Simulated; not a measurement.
A generator proposed this cell of GeP.

```yaml
crystal:
  lattice:
    - [3.32159, 0.00000, 0.00000]
    - [0.00000, 3.32159, 0.00000]
    - [0.00000, 0.00000, 3.32159]
  atoms:
    - { symbol: Ge, position: [0.50000, 0.50000, 0.50000] }
    - { symbol: P, position: [0.00000, 0.00000, 0.00000] }
```

All numbers below come from DFT PBE, scalar-relativistic, plane waves, PAW. Settings: cutoff 420 eV, Γ-centred mesh 6×6×6 on the computed 2-atom cell, Gaussian smearing of 0.10 eV; no spin polarisation.

Formation energies are uncorrected and refer to the elements' standard structures at the same level. The references include black phosphorus.

Question: How far from equilibrium is it?

Answer: The pressure is -5.8 GPa (it wants to contract), the largest force is 0.00 eV/Å (symmetry fixes the atoms), and the energy is +0.49 eV/atom against the elements. The shortest distance is 2.88 Å.

Question: Is it a good guess?

Answer: A fair one: relaxing gains under 0.1 eV/atom (the start's value is from the coarse mesh, so the gain is rough) in 9 ionic steps and ends at +0.48 eV/atom on the finer mesh. The symmetry stays Pm-3m (No. 221). The end has the caesium chloride type. The volume per atom shrinks by 8.0 %, from 18.3 to 16.9 Å³. The shortest distance goes from 2.88 Å (Ge–P) to 2.80 Å (Ge–P). Conventional cell: a = 3.230 Å. Around Ge lie 8 P at 2.80 Å and 6 Ge at 3.23 Å; P has 8 Ge at 2.80 Å and 6 P at 3.23 Å.

The last run used an 18×18×18 mesh for its 2-atom cell and Gaussian smearing of 0.10 eV. An odd number of electrons in the primitive cell allows no gap without spin; a larger cell or a magnetic state could open one. The cell is a metal run without spin; a magnetic state may lie lower. The reference form of P is held partly by dispersion forces, which this level lacks. The relaxation can't lower the symmetry of the start, and the grade says only how near the guess is to its own end. A structure relaxed within its symmetry needn't be a true minimum. Another cell of GeP relaxed alike, in P6_3/mmc, lies 0.33 eV/atom lower, so this cell isn't the stable form at this level.

Wall-clock times, where recorded: PBE single point (2 atoms), 1.1 s; PBE cell relaxation (3 runs, 2 to 4 atoms), 5.3 to 40 s each. They ran on one thread of Intel Xeon Platinum 8259CL (Skylake/Cascade Lake). Launch command: `dft run input.yaml --threads 1 --pin off --max-ram 2560MiB --backend cpu --events-out ev --progress --plain --runs-dir out`. Each time covers all that its run computed. The hosts were shared, and the program was a development build.
